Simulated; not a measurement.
Energy ranking of Sc3BP2 structures

All numbers below come from DFT PBE, scalar-relativistic, plane waves, PAW. All cells share a 420 eV cutoff and Γ-centred k meshes spaced at most about 0.3 Å⁻¹ (about 0.25 or finer for metals, 2π included). Spin is collinear in cells that carry moments; the others ran without spin or lost their moments.

Energies over the elements count from the elements' standard structures at the same level, with no fitted energy shifts. The references include black phosphorus.

Temperature and zero-point effects are left out. Only the structures computed here compete, so a lower one can exist. The reference form of P is held partly by dispersion forces, which this level lacks. Another magnetic order may lie lower.

Invented guesses were relaxed alike, and ends that match in structure, energy and magnetic state were merged. ΔE counts from the first row. Coordination counts P atoms around B and Sc (those within 1.25 times the shortest such distance or 1.15 times the sum of covalent radii; a plus sign parts nearer from farther groups; the shortest distance is added where it is long for a bond; a slash parts the counts of unlike sites). The ends were matched against large subsets of the Crystallography Open Database and the Materials Project, so a missing match doesn't prove that a structure is unreported.

```csv
#,reached from,type and space group,atoms,Å³/atom,coordination,ΔE (meV/atom),gap on mesh (eV),moments,in databases
1,"a relaxed cell, shaken at random and relaxed again",P1 (No. 1),12,18.0,"Sc 3/3+1/4, B 1/2",0,0.00,none,no match
2,Mn3CoAs2 type (P-4m2),P-4m2 (No. 115),6,16.3,"Sc 4/5, B 4 from 2.8 Å",18,0.00,none,no match
3,Ce2NiRu3 type (R-3m),R-3m (No. 166),6,18.0,"Sc 2, B 2+6 from 3.3 Å",231,0.05,none,no match
4,CeAl2Ag3 type (Cmmm),Cmmm (No. 65),6,21.2,"Sc 4, B 8 from 3.5 Å",737,0.00,none,no match
5,DyB2Rh3 type (P6/mmm),P6/mmm (No. 191),6,21.8,"Sc 4, B 6 from 3.8 Å",766,0.00,none,no match
6,random cell,P4/mmm (No. 123),6,20.3,"Sc 4/8 from 4.4 Å, B 4",1108,0.00,none,no match
7,random cell,P4/mmm (No. 123),6,19.7,"Sc 4/8 from 3.5 Å, B 4 from 2.5 Å",1337,0.00,none,no match
8,random cell,P4/mmm (No. 123),6,24.2,"Sc 2/8 from 3.7 Å, B 4 from 2.7 Å",1776,0.00,none,no match
```

The lowest: Space group P1 (No. 1), triclinic, a = 3.878 Å, b = 5.080 Å, c = 11.397 Å, α = 102.8°, β = 98.8°, γ = 92.3°. Sc on its first site has 2 B at 2.50–2.60 Å, 4 P at 2.59–2.67 Å and 2 Sc at 3.07–3.18 Å; Sc on its second site has 1 B at 2.45 Å, 3 P at 2.56–2.68 Å, 1 B at 2.81 Å and 1 P at 3.07 Å; Sc on its third site has 2 B at 2.43–2.49 Å, 4 P at 2.59–2.66 Å and 1 Sc at 3.07 Å; B on its first site has 2 P at 1.97–2.07 Å and 5 Sc at 2.43–2.60 Å; around P on its first site lie 1 B at 1.97 Å and 6 Sc at 2.59–2.82 Å; 7 more sites not described. Its energy over the elements is −0.85 eV/atom. Whether it is stable depends on the other phases of the system, which aren't compared here. An observed structure of this formula, if there is one, may be missing.

```cif
data_structure
_symmetry_space_group_name_H-M 'P 1'
_symmetry_Int_Tables_number 1
_cell_length_a 3.8781
_cell_length_b 5.0799
_cell_length_c 11.3971
_cell_angle_alpha 102.762
_cell_angle_beta 98.758
_cell_angle_gamma 92.337
_cell_volume 215.78
loop_
_atom_site_label
_atom_site_type_symbol
_atom_site_fract_x
_atom_site_fract_y
_atom_site_fract_z
_atom_site_occupancy
Sc1 Sc 0.69590 0.65811 0.65032 1
Sc2 Sc 0.94292 0.62943 0.12404 1
Sc3 Sc 0.78108 0.27798 0.82593 1
Sc4 Sc 0.54921 0.47329 0.32960 1
Sc5 Sc 0.16002 0.13626 0.58198 1
Sc6 Sc 0.35734 0.08973 0.04118 1
B1 B 0.26033 0.52558 0.77197 1
B2 B 0.89662 0.19289 0.18145 1
P1 P 0.25696 0.91955 0.78516 1
P2 P 0.61891 0.96461 0.26231 1
P3 P 0.12370 0.58401 0.48830 1
P4 P 0.35702 0.54855 0.95775 1
```

The second: Space group P-4m2 (No. 115), tetragonal, a = 3.642 Å, c = 7.373 Å. Around Sc on a site of symmetry -4m2 lie 4 B at 2.58 Å, 4 P at 2.79 Å and 4 Sc at 3.14 Å; Sc on a site of symmetry 2mm is surrounded by 5 P at 2.61–2.70 Å, 2 B at 3.14 Å and 2 Sc at 3.14 Å; around B lie 4 Sc at 2.58 Å, 4 P at 2.79 Å and 4 Sc at 3.14 Å; P is surrounded by 7 Sc at 2.61–2.79 Å and 2 B at 2.79 Å. The shortest distance is 1.97 Å (B–P) in the first and 2.58 Å (Sc–B) in the second. Shaken at random and relaxed again, row 4 falls into row 1, 0.74 eV/atom lower, so it is a saddle point or a shallow minimum. Cells without such a test can be saddle points.

```cif
data_structure
_symmetry_space_group_name_H-M 'P-4m2'
_symmetry_Int_Tables_number 115
_cell_length_a 3.6419
_cell_length_b 3.6419
_cell_length_c 7.3734
_cell_angle_alpha 90.000
_cell_angle_beta 90.000
_cell_angle_gamma 90.000
_cell_volume 97.80
loop_
_atom_site_label
_atom_site_type_symbol
_atom_site_symmetry_multiplicity
_atom_site_Wyckoff_symbol
_atom_site_fract_x
_atom_site_fract_y
_atom_site_fract_z
_atom_site_occupancy
Sc1 Sc 1 a 0.00000 0.00000 0.00000 1
Sc2 Sc 2 g 0.50000 0.00000 0.65334 1
B1 B 1 b 0.50000 0.50000 0.00000 1
P1 P 2 g 0.50000 0.00000 0.28664 1
```

Some candidate types were left out of the draw beforehand, so a known form may be missing.
